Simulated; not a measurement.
Here is an unrelaxed guess for K.

Space group P6mm (No. 183). a = 5.038 Å, b = 5.038 Å, c = 7.133 Å, α = 90.00°, β = 90.00°, γ = 120.00°
```json
{"atom": "K", "site": "1a", "symmetry": "6mm", "x": "0.0000", "y": "0.0000", "z": "0.8635"}
{"atom": "K", "site": "2b", "symmetry": "3m.", "x": "0.3333", "y": "0.6667", "z": "0.2687"}
```

These are results of DFT PBE, scalar-relativistic, plane waves, PAW, not measurements. Plane waves to 420 eV, a k mesh through Γ of 6×6×4 on the computed 3-atom cell and Gaussian smearing (0.10 eV); no spin polarisation.

Energies count from the standard state of K at the same level.

Question: What does a single point on this coarse mesh give?

Answer: The pressure is 3.8 GPa (the mean over three directions, positive in compression), the largest force is 0.75 eV/Å, and the energy is +0.66 eV/atom against the standard state. The shortest distance is 2.91 Å.

Question: Is it a good guess?

Answer: A rough one: relaxing gains about 0.64 eV/atom (the start's value is from the coarse mesh, so the gain is rough) in 20 ionic steps and ends at +0.01 eV/atom on the finer mesh. The symmetry goes from P6mm (No. 183) to P6/mmm (No. 191). The end has the omega type. The volume per atom grows by 42.3 %, from 52.3 to 74.4 Å³. The shortest distance goes from 2.91 Å (K–K) to 4.36 Å (K–K). Conventional cell: a = 7.552 Å, c = 4.517 Å. Around K on a site of symmetry 6/mmm lie 2 K at 4.52 Å and 12 K at 4.91 Å; around K on a site of symmetry -6m2 lie 5 K at 4.36–4.52 Å and 6 K at 4.91 Å.

The last run used a 6×6×10 mesh (in the run's order of axes) for its 3-atom cell and Gaussian smearing of 0.10 eV. The k mesh leaves some 4 meV/atom of noise in the energy of each metallic cell. The relaxation can't lower the symmetry of the start, and the grade says only how near the guess is to its own end. A structure relaxed within its symmetry needn't be a true minimum.

Wall times with 3 atoms in the input, where recorded: PBE single point, 8.1 s; PBE cell relaxation (2 runs), 65 s to 2.7 min each. They ran on one thread of Arm Neoverse N1. Launch command: `dft run input.yaml --threads 1 --pin off --max-ram 2560MiB --backend cpu --events-out ev --progress --plain --runs-dir out`. This isn't a like-for-like benchmark. The hosts were shared, so the times are rough. The program was a development build.
